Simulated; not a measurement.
## Sc$_{3}$CoC$_{4}$, a slab in vacuum

```
Co Sc C
1.0
     5.28796    0.00000    0.00000
     3.15673    5.90670    0.00000
     0.00000    0.00000   17.30076
Co Sc C
2 6 8
Direct
  0.33695 0.98382 0.12856
  0.98156 0.96123 0.28168
  0.87154 0.98101 0.12637
  0.48042 0.98013 0.27679
  0.40827 0.60514 0.20712
  0.96431 0.37031 0.20712
  0.32861 0.39683 0.05168
  0.75143 0.61005 0.04981
  0.67312 0.75180 0.18415
  0.91527 0.72599 0.22909
  0.65300 0.21920 0.22664
  0.43913 0.22317 0.17667
  0.27171 0.75178 0.07895
  0.05613 0.75000 0.02743
  0.83687 0.24139 0.03137
  0.02457 0.23902 0.07277
```

The numbers come from plane-wave PAW DFT: PBE, no spin polarisation, 420 eV, 4×3×1 (shifted by 0.5, 0.5, 0 steps) k points, fermi-dirac occupations (width 0.1 eV). Nothing was relaxed.

**Forces.** The largest is on C15: 8.32 eV/Å, components (-7.04, 1.85, -4.03). It makes 166° with the line to a nearest neighbour, C16 at 1.22 Å, pointing away from it.
**Electronic structure.** It is a metal, with about 13 states/eV a cell as the mean within 0.25 eV of the Fermi level, mostly Sc d (37 %), Co d (24 %) and C p (24 %).
**Formation energy.** 0.26 eV an atom against the elements' usual phases (free molecules for gases, crystals otherwise, with no correction for O₂ or N₂), so at this geometry it isn't bound against them. Relaxing would lower it.

Origin: a slab in vacuum, so it need not be a known compound. Caveats: the exchange-correlation potential is rough where the density is thin; no spin polarisation, so a magnetic state may lie lower; the k mesh is coarse if the cell is a metal; atoms or cell far from equilibrium; stress is the mean over slab and vacuum.

Time and hardware: the run behind this (16 atoms in its input) took 5.6 min (wall time) on 2 threads (processor not recorded). The program was a development build.
